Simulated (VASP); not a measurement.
PrO:

```
Pr O
1.0
     0.00000    2.40583    2.40583
     2.40583    0.00000    2.40583
     2.40583    2.40583    0.00000
Pr O
1 1
Direct
  0.50000 0.50000 0.50000
  0.00000 0.00000 0.00000
```

The cell comes from a database or a generator and needn't be the stable form of this composition.

Base run:

- Program: VASP 6.6.1
- Functional: PBE
- Potentials or basis: VASP PAW PBE potentials, release 64 (Pr, O)
- Cutoff: 520 eV
- k mesh: 7 × 7 × 7
- Occupations: gaussian, width 0.05 eV
- Spin: collinear spin, ferromagnetic start
- Starting moments: [2.0, 0.0] μB
- Fixed moment: 1 μB
- Hubbard terms: Pr f U = 4 eV

Its results: pressure 23.2 GPa; net moment 1.00 μB per cell; site moments Pr +1.29; O -0.06 μB.

Task: The run is repeated on the same cell with these changes: fixed moment from 1 μB to none. What comes out?

Result: Pressure 32.0 GPa; net moment 2.40 μB per cell; site moments Pr +2.18; O -0.05 μB.

Caveats: the magnetic or orbital state may not be the lowest; the total moment is fixed, so each spin has its own Fermi level (some runs); the pressure on the cell as given is tens of GPa (some runs).

Time and hardware: of two timed runs behind this (PBE+U single point; inputs of 2 atoms), the shorter needed 42 s of wall time and the longer 56 s, on one MPI rank of Intel Xeon 6975P-C (Granite Rapids). Launch command: `mpirun -np 1 vasp_std > vasp.out`. The hosts were shared, so the times are rough.
